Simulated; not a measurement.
WS2 in the borrowed MgH2 type (No. 136): a relaxation of cell and atoms in a PAW code (r2SCAN+rVV10). The starting cell comes from a relaxation with PBEsol.

```yaml
crystal:
  lattice:
    - [5.8233240528, 0.0, 0.0]
    - [0.0, 5.8233240528, 0.0]
    - [0.0, 0.0, 3.1793358842]
  atoms:
    - { symbol: W, position: [0.5, 0.5, 0.5] }
    - { symbol: W, position: [0.0, 0.0, 0.0] }
    - { symbol: S, position: [0.7147719876, 0.7147719876, 0.0] }
    - { symbol: S, position: [0.7852280124, 0.2147719876, 0.5] }
    - { symbol: S, position: [0.2852280124, 0.2852280124, 0.0] }
    - { symbol: S, position: [0.2147719876, 0.7852280124, 0.5] }
kpoints:
  mp_grid: { grid: [4, 4, 8] }
hamiltonian:
  xc: r2scan
  dispersion: rvv10
scf:
  occupations: { method: fermi_dirac, width: 0.03 }
relax:
  f_tol: 0.01
  cell: {}
  max_steps: 120
```

The trajectory has 6 recorded frames, each with fractional positions and then forces in eV/Å along x, y and z. The last, and any step after a large change of cell, is solved on a basis re-selected at its cell; pressure is positive in compression.

Step 1: energy 0.0 meV/atom from step 1, largest force component 0.076 eV/Å, pressure +2.04 GPa; a = 5.823 Å, b = 5.823 Å, c = 3.179 Å, α = 90.00°, β = 90.00°, γ = 90.00°
```
W  0.5000 0.5000 0.5000     0.000   0.000   0.000
W  0.0000 0.0000 0.0000     0.000   0.000   0.000
S  0.7148 0.7148 0.0000    -0.076  -0.076   0.000
S  0.7852 0.2148 0.5000     0.076  -0.076   0.000
S  0.2852 0.2852 0.0000     0.076   0.076   0.000
S  0.2148 0.7852 0.5000    -0.076   0.076   0.000
```

Step 2: energy -1.0 meV/atom from step 1, largest force component 0.003 eV/Å, pressure -0.91 GPa; a = 5.801 Å, b = 5.801 Å, c = 3.277 Å, α = 90.00°, β = 90.00°, γ = 90.00°
```
W  0.5000 0.5000 0.5000     0.000   0.000   0.000
W  0.0000 0.0000 0.0000     0.000   0.000   0.000
S  0.7118 0.7118 0.0000     0.003   0.003   0.000
S  0.7882 0.2118 0.5000    -0.003   0.003   0.000
S  0.2882 0.2882 0.0000    -0.003  -0.003   0.000
S  0.2118 0.7882 0.5000     0.003  -0.003   0.000
```

Step 3: energy -3.2 meV/atom from step 1, largest force component 0.012 eV/Å, pressure -0.02 GPa; a = 5.818 Å, b = 5.818 Å, c = 3.233 Å, α = 90.00°, β = 90.00°, γ = 90.00°
```
W  0.5000 0.5000 0.5000     0.000   0.000   0.000
W  0.0000 0.0000 0.0000     0.000   0.000   0.000
S  0.7130 0.7130 0.0000    -0.012  -0.012   0.000
S  0.7870 0.2130 0.5000     0.012  -0.012   0.000
S  0.2870 0.2870 0.0000     0.012   0.012   0.000
S  0.2130 0.7870 0.5000    -0.012   0.012   0.000
```

Step 4: energy -3.2 meV/atom from step 1, largest force component 0.011 eV/Å, pressure -0.04 GPa; a = 5.821 Å, b = 5.821 Å, c = 3.230 Å, α = 90.00°, β = 90.00°, γ = 90.00°
```
W  0.5000 0.5000 0.5000     0.000   0.000   0.000
W  0.0000 0.0000 0.0000     0.000   0.000   0.000
S  0.7129 0.7129 0.0000     0.011   0.011   0.000
S  0.7871 0.2129 0.5000    -0.011   0.011   0.000
S  0.2871 0.2871 0.0000    -0.011  -0.011   0.000
S  0.2129 0.7871 0.5000     0.011  -0.011   0.000
```

Step 5: energy -3.2 meV/atom from step 1, largest force component 0.000 eV/Å, pressure 0.00 GPa; a = 5.821 Å, b = 5.821 Å, c = 3.229 Å, α = 90.00°, β = 90.00°, γ = 90.00°
```
W  0.5000 0.5000 0.5000     0.000   0.000   0.000
W  0.0000 0.0000 0.0000     0.000   0.000   0.000
S  0.7130 0.7130 0.0000     0.000   0.000   0.000
S  0.7870 0.2130 0.5000     0.000   0.000   0.000
S  0.2870 0.2870 0.0000     0.000   0.000   0.000
S  0.2130 0.7870 0.5000     0.000   0.000   0.000
```

Step 6: energy -3.3 meV/atom from step 1, largest force component 0.000 eV/Å, pressure 0.00 GPa; a = 5.821 Å, b = 5.821 Å, c = 3.229 Å, α = 90.00°, β = 90.00°, γ = 90.00°
```
W  0.5000 0.5000 0.5000     0.000   0.000   0.000
W  0.0000 0.0000 0.0000     0.000   0.000   0.000
S  0.7130 0.7130 0.0000     0.000   0.000   0.000
S  0.7870 0.2130 0.5000     0.000   0.000   0.000
S  0.2870 0.2870 0.0000     0.000   0.000   0.000
S  0.2130 0.7870 0.5000     0.000   0.000   0.000
```

In 5 steps the volume changed by +1.5 %; between the first SCF and the last, each on a basis chosen for its cell, the energy fell by 3.3 meV an atom. At the end: space group P4_2/mnm (No. 136), tetragonal; conventional cell a = 5.821 Å, c = 3.229 Å, 18.24 Å³ an atom. W is surrounded by 6 S at 2.36–2.38 Å; S is surrounded by 3 W at 2.36–2.38 Å.

Command: `dft run input.yaml --threads 2 --pin off --max-ram 2211MiB --backend cpu --events-out ev --progress --plain --runs-dir out`. It took 46 s on 2 threads of Arm Neoverse V2, on a shared host, load about 0.4 per core; peak host memory 0.71 GiB.

Note: simulated data, non-magnetic, for a generated structure that need not be the stable one.

Overlapping bands make a metal at that level, for which these meshes are coarse; small forces, stresses and energy differences are uncertain. A small overlap in a semilocal functional can be an artefact that a hybrid or GW lifts.
